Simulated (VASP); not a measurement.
# BeTe: MP2 pressure from two volumes

BeTe, F-43m (no. 216), 2 atoms in the cell. HF, MP2 total energies; PAW potentials Te_GW, Be_GW (PBE set).

k mesh of the Hartree-Fock energy: 6 × 6 × 6; Volumes (share of the given one): 0.97, 1.03; Algorithm: Laplace-transformed MP2.

## Input

INCAR.step1:
```
ALGO = Normal
EDIFF = 1E-7
ENCUT = 300
GGA = PE
ISMEAR = 0
LASPH = True
LCHARG = False
LREAL = False
LWAVE = True
PREC = Accurate
SIGMA = 0.01
```

INCAR.step2:
```
AEXX = 1.0
AGGAC = 0.0
ALDAC = 0.0
ALGO = All
EDIFF = 1E-6
ENCUT = 300
GGA = PE
HFRCUT = -1
ISMEAR = 0
KPAR = 8
LASPH = True
LCHARG = False
LHFCALC = True
LREAL = False
LWAVE = False
PREC = Accurate
PRECFOCK = Fast
SIGMA = 0.01
```

INCAR.step3:
```
ALGO = Normal
EDIFF = 1E-6
ENCUT = 300
GGA = PE
ISMEAR = 0
LASPH = True
LCHARG = False
LREAL = False
LWAVE = True
PREC = Accurate
SIGMA = 0.01
```

INCAR.step4:
```
AEXX = 1.0
AGGAC = 0.0
ALDAC = 0.0
ALGO = All
EDIFF = 1E-7
ENCUT = 300
GGA = PE
HFRCUT = -1
ISMEAR = 0
LASPH = True
LCHARG = False
LHFCALC = True
LORBITALREAL = True
LREAL = False
LWAVE = True
PREC = Accurate
PRECFOCK = Fast
SIGMA = 0.01
```

INCAR.step5, as INCAR.step4 but for:
```
- ALGO = All
- EDIFF = 1E-7
+ ALGO = Exact
+ EDIFF = 1E-8
+ NBANDS = 531
+ NELM = 1
```

INCAR.step6, as INCAR.step5 but for:
```
- ALGO = Exact
- HFRCUT = -1
- LWAVE = True
- NBANDS = 531
- NELM = 1
+ ALGO = ACFDTRK
+ KPAR = 4
+ LMP2LT = True
+ LWAVE = False
+ NBANDS = 536
+ NOMEGA = 8
```

KPOINTS.step1:
```
Automatic mesh
0
Gamma
  6 6 6
  0 0 0
```

KPOINTS.step3:
```
Automatic mesh
0
Gamma
  2 2 2
  0 0 0
```

POSCAR.step1:
```
BeTe
1.0
    0.0000000000      2.7420182889      2.7420182889
    2.7420182889      0.0000000000      2.7420182889
    2.7420182889      2.7420182889      0.0000000000
Te Be
1 1
Direct
    0.7500000000      0.7500000000      0.7500000000
    0.0000000000      0.0000000000      0.0000000000
```

POSCAR.step7:
```
BeTe
1.0
    0.0000000000      2.7974275263      2.7974275263
    2.7974275263      0.0000000000      2.7974275263
    2.7974275263      2.7974275263      0.0000000000
Te Be
1 1
Direct
    0.7500000000      0.7500000000      0.7500000000
    0.0000000000      0.0000000000      0.0000000000
```

Commands (each step's output is kept before the next begins):
```
cat potpaw_PBE.64/Te_GW/POTCAR potpaw_PBE.64/Be_GW/POTCAR > POTCAR
cp INCAR.step1 INCAR
cp KPOINTS.step1 KPOINTS
cp POSCAR.step1 POSCAR
mpirun -np 8 vasp_std > vasp.out
cp INCAR.step2 INCAR
mpirun -np 8 vasp_std > vasp.out
rm WAVECAR CHG
cp INCAR.step3 INCAR
cp KPOINTS.step3 KPOINTS
mpirun -np 8 vasp_std > vasp.out
cp INCAR.step4 INCAR
mpirun -np 8 vasp_std > vasp.out
cp INCAR.step5 INCAR
mpirun -np 8 vasp_std > vasp.out
cp INCAR.step6 INCAR
mpirun -np 8 vasp_std > vasp.out
rm WAVECAR CHG
cp INCAR.step1 INCAR
cp KPOINTS.step1 KPOINTS
cp POSCAR.step7 POSCAR
mpirun -np 8 vasp_std > vasp.out
cp INCAR.step2 INCAR
mpirun -np 8 vasp_std > vasp.out
rm WAVECAR CHG
cp INCAR.step3 INCAR
cp KPOINTS.step3 KPOINTS
mpirun -np 8 vasp_std > vasp.out
cp INCAR.step4 INCAR
mpirun -np 8 vasp_std > vasp.out
cp INCAR.step5 INCAR
mpirun -np 8 vasp_std > vasp.out
cp INCAR.step6 INCAR
mpirun -np 8 vasp_std > vasp.out
```

## Result

- MP2 pressure (GPa): 4.0
- Pressure in Hartree-Fock (GPa): 8.7
- Volumes (Å³/atom): 20.616, 21.892
- Energy, smaller less larger volume (meV/atom): 31.6
- Pressure from correlation alone (GPa): -4.7

The pressure is the energy difference between the two volumes (0.97 and 1.03 of the given one) over their difference.

VASP 6.6.1 took 195 s on 8 cores (Intel Xeon 6975P-C (Granite Rapids)), a shared host.
